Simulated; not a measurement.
Theory: DFT PBE, scalar-relativistic, plane waves, PAW. All cells share a 420 eV cutoff and Γ-centred k meshes spaced about 0.3 Å⁻¹ or finer (0.25 for metals, 2π included). No spin polarisation.

These relaxed cells of RbTlS both derive from the antifluorite structure, more or less distorted, and differ in how Rb and Tl are arranged on its sites.

Cell 1.

```cif
data_structure
_symmetry_space_group_name_H-M 'R3m:H'
_symmetry_Int_Tables_number 160
_cell_length_a 5.8459
_cell_length_b 5.8459
_cell_length_c 11.2945
_cell_angle_alpha 90.000
_cell_angle_beta 90.000
_cell_angle_gamma 120.000
_cell_volume 334.28
loop_
_atom_site_label
_atom_site_type_symbol
_atom_site_symmetry_multiplicity
_atom_site_Wyckoff_symbol
_atom_site_fract_x
_atom_site_fract_y
_atom_site_fract_z
_atom_site_occupancy
Rb1 Rb 3 a 0.33333 0.66667 0.54611 1
Tl1 Tl 3 a 0.33333 0.66667 0.01452 1
S1 S 3 a 0.33333 0.66667 0.26140 1
```

Cell 2.

```cif
data_structure
_symmetry_space_group_name_H-M 'P4/nmm:1'
_symmetry_Int_Tables_number 129
_cell_length_a 5.4093
_cell_length_b 5.4093
_cell_length_c 7.5765
_cell_angle_alpha 90.000
_cell_angle_beta 90.000
_cell_angle_gamma 90.000
_cell_volume 221.69
loop_
_atom_site_label
_atom_site_type_symbol
_atom_site_symmetry_multiplicity
_atom_site_Wyckoff_symbol
_atom_site_fract_x
_atom_site_fract_y
_atom_site_fract_z
_atom_site_occupancy
Rb1 Rb 2 a 0.50000 0.50000 0.00000 1
Tl1 Tl 2 b 0.50000 0.50000 0.50000 1
S1 S 2 c 0.50000 0.00000 0.26051 1
```

Problem. Which of the two orders is favoured, and by what margin per atom?

Solution. Cell 1 (R3m) is lower; cell 2 (P4/nmm) lies 26 meV/atom higher. Cell 1, 37.1 Å³/atom, gap 1.79 eV on its mesh: Rb is surrounded by 1 S at 3.22 Å, 3 S at 3.42 Å, 3 Tl at 3.70 Å and 3 Tl at 4.05 Å; around Tl lie 1 S at 2.79 Å, 3 S at 3.51 Å, 3 Rb at 3.70 Å and 3 Rb at 4.05 Å; around S lie 1 Tl at 2.79 Å, 1 Rb at 3.22 Å, 3 Rb at 3.42 Å and 3 Tl at 3.51 Å. Cell 2, 36.9 Å³/atom, gap 0.82 eV on its mesh: Rb has 4 S at 3.35 Å, 2 Tl at 3.79 Å and 4 Rb at 3.82 Å; around Tl lie 4 S at 3.26 Å, 2 Rb at 3.79 Å and 4 Tl at 3.82 Å; S has 4 Tl at 3.26 Å and 4 Rb at 3.35 Å. Another cell of the search lies lower still, by 66 meV/atom.

Spin–orbit coupling, which can matter for Tl, is left out. Kohn–Sham gaps at this level usually fall short of measured ones. The missing spin–orbit coupling can work the other way here. With atoms moved at random, cell 1 (by 66 meV/atom) fell into a lower structure. Cell 2 had no clear such test and can be a saddle point. Other orderings may lie lower.

Run times: 3 of the runs behind this (PBE cell relaxation; inputs of 3 to 6 atoms) needed 26 to 48 s of wall time each, on one thread of Intel Xeon Platinum 8259CL (Skylake/Cascade Lake). Launch command: `dft run input.yaml --threads 1 --pin off --max-ram 2560MiB --backend cpu --events-out ev --progress --plain --runs-dir out`. The hosts were shared, and the program was a development build.
